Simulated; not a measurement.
Method: DFT PBE, scalar-relativistic, plane waves, PAW. All cells share a 420 eV cutoff and Γ-centred k meshes spaced at most about 0.3 Å⁻¹ (about 0.25 or finer for metals, 2π included). No spin polarisation.

All energies are static (0 K, no zero-point motion).

**Question.** Order these relaxed structures of TePtW₅ by energy, lowest first, with the energy over the lowest of them.
A.

```
Te Pt W
1.0
     3.20352    0.00000    0.00000
     0.00000    3.20352    0.00000
     0.00000    0.00000   23.28431
Te Pt W
2 2 10
Direct
  0.50000 0.00000 0.88299
  0.00000 0.50000 0.11701
  0.00000 0.50000 0.96209
  0.50000 0.00000 0.03791
  0.50000 0.00000 0.19560
  0.00000 0.50000 0.26251
  0.50000 0.00000 0.33039
  0.00000 0.50000 0.39755
  0.50000 0.00000 0.46597
  0.00000 0.50000 0.66961
  0.50000 0.00000 0.60245
  0.00000 0.50000 0.80440
  0.50000 0.00000 0.73749
  0.00000 0.50000 0.53403
```

B.

```
Te Pt W
1.0
     3.22635    0.00000    0.00000
     0.00000    3.22635    0.00000
     0.00000    0.00000   24.65916
Te Pt W
2 2 10
Direct
  0.00000 0.50000 0.92245
  0.50000 0.00000 0.07755
  0.50000 0.00000 0.84551
  0.00000 0.50000 0.15449
  0.50000 0.00000 0.21614
  0.00000 0.50000 0.27626
  0.00000 0.50000 0.40415
  0.50000 0.00000 0.46790
  0.50000 0.00000 0.34013
  0.50000 0.00000 0.72374
  0.00000 0.50000 0.65987
  0.50000 0.00000 0.59585
  0.00000 0.50000 0.53210
  0.00000 0.50000 0.78386
```

C.

```
Te Pt W
1.0
     3.97094    0.00000    0.00000
     0.00000    3.97094    0.00000
     0.00000    0.00000    8.03674
Te Pt W
1 1 5
Direct
  0.00000 0.00000 0.50000
  0.00000 0.00000 0.00000
  0.50000 0.50000 0.00000
  0.50000 0.00000 0.75813
  0.00000 0.50000 0.24187
  0.50000 0.00000 0.24187
  0.00000 0.50000 0.75813
```

**Answer.** B (0 meV/atom), A (99 meV/atom), C (388 meV/atom). Forms: B P4/nmm; A P4/nmm; C P4/mmm. Counting Pt or W atoms around Te (for each partner element, those within 1.25 times its shortest distance or 1.15 times the sum of covalent radii, where it is the nearest in units of that sum or under 1.3; a plus sign parts groups by distance over the sum of covalent radii): B has Te 5; A has Te 9+1; C has Te 8. All come from invented guesses. Even the lowest of the cells shown lies +0.07 eV/atom against the elements.

Spin–orbit coupling, which can matter for Pt, Te and W, is left out. Cells relaxed within their symmetry can be saddle points. Some candidate types were left out of the draw beforehand, so a known form may be missing.
